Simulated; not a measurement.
Crystal: HO, rock salt type, 2 atoms in the cell.

The calculation used r²SCAN, all-electron LAPW, point nucleus.

k-mesh 17×17×17 Γ-centred; Fermi–Dirac smearing of 0.1 eV; no spin polarisation.

```tsv
V (Å³/atom)	a (Å)	E − E(min) (meV/atom)	P (GPa)
4.612	3.3290	10.92	12.53
4.762	3.3648	2.47	5.65
4.912	3.3999	0.00	-0.24
5.063	3.4342	2.65	-5.29
5.213	3.4679	9.69	-9.60
```

**Question.** Fit a third-order Birch–Murnaghan equation of state to the energies.

**Answer.** V₀ = 4.906 Å³/atom (a₀ = 3.398 Å), B₀ = 179 GPa, B₀′ = 4.06.

This cubic structure is a model: it isn't the usual form of the substance at ambient conditions, and such phases are metastable or hypothetical.
